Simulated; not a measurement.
Relaxed free-standing sheet of MoSe$_{2}$ (a trial structure of the 1T type):

```
CELL_PARAMETERS angstrom
3.23607 0.00000 0.00000
-1.61804 2.80252 0.00000
0.00000 0.00000 32.00000
ATOMIC_POSITIONS crystal
Mo 0.00000 0.00000 0.50000
Se 0.33333 0.66667 0.55420
Se 0.66667 0.33333 0.44580
```

Level of theory: DFT PBE+D3(BJ), scalar-relativistic, plane waves, PAW. Cutoff 420 eV; k points 18×18×1 on the computed 3-atom cell (Γ-centred); Gaussian smearing, width 0.10 eV; no spin polarisation. The sheet is isolated along c (Coulomb cut-off).

```
Band gap on the sampled k points : none (metal)
Work function                    : 4.55 eV
Bader charges (e)                : Mo1 0.99, Se2 -0.49, Se3 -0.49
```

Path Γ–M–K–Γ, 16 steps a segment; levels in eV from the Fermi level, bands counted among those of the PAW valence electrons:

```tsv
k (1/Å)	point	band 21	band 22	band 23	band 24	band 25	band 26
0.000	Γ	-1.40	-0.71	-0.71	0.70	0.70	3.36
0.070		-1.40	-0.76	-0.75	0.66	0.73	3.27
0.140		-1.42	-0.90	-0.85	0.56	0.80	3.03
0.210		-1.51	-1.09	-0.99	0.46	0.89	2.72
0.280		-1.77	-1.19	-1.14	0.39	0.98	2.42
0.350		-2.04	-1.26	-1.24	0.34	1.03	2.17
0.420		-2.17	-1.35	-1.31	0.31	1.06	2.05
0.490		-2.25	-1.42	-1.39	0.31	1.07	2.05
0.560		-2.38	-1.57	-1.38	0.37	1.06	2.16
0.631		-2.55	-1.72	-1.33	0.48	1.04	2.35
0.701		-2.75	-1.85	-1.26	0.63	1.03	2.58
0.771		-2.92	-1.95	-1.19	0.82	1.04	2.83
0.841		-3.00	-2.03	-1.13	1.02	1.06	3.08
0.911		-2.95	-2.10	-1.08	1.10	1.22	3.19
0.981		-2.85	-2.16	-1.05	1.14	1.38	3.20
1.051		-2.75	-2.21	-1.03	1.16	1.50	3.21
1.121	M	-2.71	-2.24	-1.02	1.17	1.54	3.21
1.161		-2.70	-2.26	-1.02	1.17	1.54	3.17
1.202		-2.69	-2.34	-1.01	1.16	1.53	3.07
1.242		-2.67	-2.46	-0.98	1.15	1.53	2.94
1.283		-2.67	-2.62	-0.94	1.13	1.52	2.78
1.323		-2.81	-2.68	-0.89	1.11	1.50	2.62
1.364		-3.02	-2.71	-0.83	1.09	1.48	2.48
1.404		-3.26	-2.76	-0.75	1.05	1.44	2.36
1.445		-3.50	-2.83	-0.67	1.01	1.40	2.29
1.485		-3.73	-2.92	-0.56	0.94	1.36	2.26
1.526		-3.91	-3.02	-0.45	0.85	1.30	2.28
1.566		-3.97	-3.13	-0.33	0.76	1.24	2.33
1.606		-3.94	-3.25	-0.20	0.65	1.18	2.42
1.647		-3.88	-3.38	-0.07	0.55	1.12	2.54
1.687		-3.81	-3.50	0.06	0.45	1.06	2.66
1.728		-3.75	-3.61	0.18	0.36	1.02	2.80
1.768	K	-3.69	-3.69	0.27	0.27	1.00	2.94
1.849		-3.64	-3.61	0.13	0.35	1.08	2.65
1.930		-3.60	-3.47	0.04	0.29	1.28	2.35
2.011		-3.65	-3.27	-0.03	0.18	1.45	2.10
2.092		-3.78	-3.03	-0.05	0.03	1.54	1.92
2.173		-3.63	-2.77	-0.15	-0.06	1.54	1.83
2.254		-3.31	-2.50	-0.36	-0.04	1.46	1.84
2.334		-3.02	-2.23	-0.58	0.00	1.28	1.94
2.415		-2.79	-1.98	-0.78	0.08	1.08	2.11
2.496		-2.63	-1.76	-0.94	0.21	0.87	2.31
2.577		-2.51	-1.60	-1.05	0.41	0.69	2.54
2.658		-2.32	-1.48	-1.12	0.55	0.64	2.46
2.739		-1.95	-1.33	-1.14	0.47	0.82	2.47
2.820		-1.59	-1.14	-1.09	0.47	0.87	2.66
2.901		-1.43	-0.93	-0.92	0.54	0.82	2.96
2.982		-1.40	-0.77	-0.76	0.65	0.73	3.24
3.063	Γ	-1.40	-0.71	-0.71	0.70	0.70	3.36
```

Cost: 1 run of about 0.87 core-minutes, on Intel Xeon 6975P-C (Granite Rapids) (shared hosts).